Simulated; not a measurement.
EuTe in the CsCl-type structure

Method: PBEsol, scalar-relativistic; collinear spin; PAW, 420 eV, 8×8×8 k-mesh, Gaussian smearing of 0.05 eV. The datasets are the program's generated set soft_2.

```xyz
2
Lattice="3.8963 0.0000 0.0000 0.0000 3.8963 0.0000 0.0000 0.0000 3.8963" Properties=species:S:1:pos:R:3 pbc="T T T"
Eu    0.0000    0.0000    0.0000
Te    1.9482    1.9482    1.9482
```

The start was a prototype's sites filled with these elements. The Crystallography Open Database lists the compound in space group Fm-3m (rock salt), so this is a trial structure.

Magnetic state: ferromagnetic, site spin moments Eu 6.87; Te -0.08 μB.

The cell above was scaled in volume, its shape and atoms being fixed by the lattice's symmetry. Energies are counted from the cell above.

Cell and atoms are those of this level's equilibrium.

```tsv
V (Å³/atom)	ΔE (meV/atom)	P from the stress (GPa)
28.392	7.53	2.01
28.984	1.94	0.98
29.575	0.00	0.05
30.167	1.34	-0.78
30.758	5.65	-1.53
```

Q: Do the energies and the pressures agree? Compare −ΔE/ΔV between neighbouring points (1 meV/Å³ = 0.1602 GPa) with the mean of their pressures.

A: 
| interval (Å³/atom) | −ΔE/ΔV (GPa) | mean P (GPa) |
| --- | --- | --- |
| 28.39 to 28.98 | 1.5 | 1.5 |
| 28.98 to 29.58 | 0.5 | 0.5 |
| 29.58 to 30.17 | -0.4 | -0.4 |
| 30.17 to 30.76 | -1.2 | -1.2 |
They differ by 0.02 GPa at most.

Q: What do the two routes give for V0, B0 and B0′?

A: A third-order Birch–Murnaghan fit of the energies: V0 = 29.62 Å³/atom, B0 = 44 GPa, B0′ = 4.1. A polynomial of P in ln V, with B = −dP/d ln V at P = 0: V0 = 29.61 Å³/atom, B0 = 44 GPa, B0′ = 4.2.

B0·V0 = 44.2 GPa × 29.62 Å³ = 8.17 eV/atom sets the scale: near the minimum ΔE ≈ ½ B0 V0 x², with x = V/V0 − 1, and a pressure of 0.4 GPa squeezes the volume by about 1 %. At the ends of the curve: x = −4.1 % predicts 7.0 meV/atom and the run gives 7.5; x = +3.8 % predicts 6.0 meV/atom and the run gives 5.6. Compression costs more and expansion less than the parabola says, since the crystal stiffens as it shrinks; B0′ measures that.

 Scalar-relativistic only: spin–orbit splittings of the heavy atoms' levels are missing. The run wasn't fully tested for a lower electronic state. Site moments are of spin, integrated over atomic spheres. No antiparallel order was tried. The run is a metal.

Run times: 5 of the runs behind this (inputs of 2 atoms) needed 4.2 to 7 s of wall time each (median 4.5 s), on 4 threads (processor not recorded). The program was a development build.
